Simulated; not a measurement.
Structure: SiO2 as a 2H monolayer, at its r2SCAN minimum. In-plane lattice: a = 2.599 Å, b = 2.599 Å, γ = 120.0°; thickness between the outer nuclei 2.14 Å. Around Si lie 6 O at 1.84 Å; around O lie 3 Si at 1.84 Å.

```
Si O
1.0
     2.59897    0.00000    0.00000
    -1.29948    2.25077    0.00000
     0.00000    0.00000   28.12908
Si O
1 2
Direct
  0.33333 0.66667 0.31995
  0.66667 0.33333 0.35799
  0.66667 0.33333 0.28192
```
Periodic in the plane only; c spans the vacuum.

4 runs of a PAW code on this cell differ in the functional (and in the settings that go with it). Levels are in eV from each run's valence top; v1 is the last filled band, c1 the first empty one.

Run A, mean stress -1.1 N/m (compression positive):
```
point     v4     v3     v2     v1    c1     c2
    Γ  -2.15  -1.23  -0.59  -0.59  5.20   9.83
    M  -4.77  -3.74  -1.84  -0.14  5.74   8.92
    K  -5.17  -4.45  -4.36   0.00  7.41  10.17
```

Run B, mean stress +3.2 N/m (compression positive):
```
point     v4     v3     v2     v1    c1    c2
    Γ  -2.17  -1.20  -0.72  -0.72  3.51  8.20
    M  -4.48  -3.68  -1.88  -0.13  4.03  6.98
    K  -5.08  -4.28  -4.17   0.00  5.63  8.14
```

Run C, mean stress -2.1 N/m (compression positive):
```
point     v4     v3     v2     v1    c1    c2
    Γ  -2.21  -1.23  -0.74  -0.74  3.45  8.41
    M  -4.43  -3.72  -1.91  -0.14  3.91  6.78
    K  -5.15  -4.36  -4.12   0.00  5.54  7.95
```

Run D, mean stress 0.0 N/m (compression positive):
```
point     v4     v3     v2     v1    c1    c2
    Γ  -2.22  -1.20  -0.68  -0.68  4.27  9.09
    M  -4.65  -3.75  -1.89  -0.14  4.80  7.90
    K  -5.13  -4.34  -4.34   0.00  6.41  9.10
```

Problem. Match the runs to LDA, PBE, r2SCAN, r2SCANh.

Solution. A is r2SCANh, B is PBE, C is LDA, D is r2SCAN. In order of the gap: LDA 3.45, PBE 3.51, r2SCAN 4.27, r2SCANh 5.20 eV. The stress vanishes for r2SCAN, which relaxed the cell.

No spin polarisation. The prototype was imposed, so other structures may be more stable.

The program warns that its thresholds are loose for a hybrid's stress.

The meshes of the hybrids are coarse, so their gaps aren't converged to the digits shown.

Wall-clock times with 3 atoms in the input: LDA single point, 2.5 s on 2 threads; PBE band structure, 4.2 s on 2 threads; r2SCAN single point, 5.3 s on 2 threads; r2SCAN relaxation, 6.4 s on one NVIDIA H100 GPU, with 2 threads; PBE relaxation, 9.3 s on one NVIDIA H100 GPU, with 2 threads; r2SCANh single point, 23 s on one NVIDIA H100 GPU, with 2 threads. They ran on 2 threads of AMD EPYC 7R13 (Zen 3), plus one NVIDIA H100 GPU for 3 of the runs. This isn't a like-for-like benchmark. The hosts were shared, and the program was a development build.
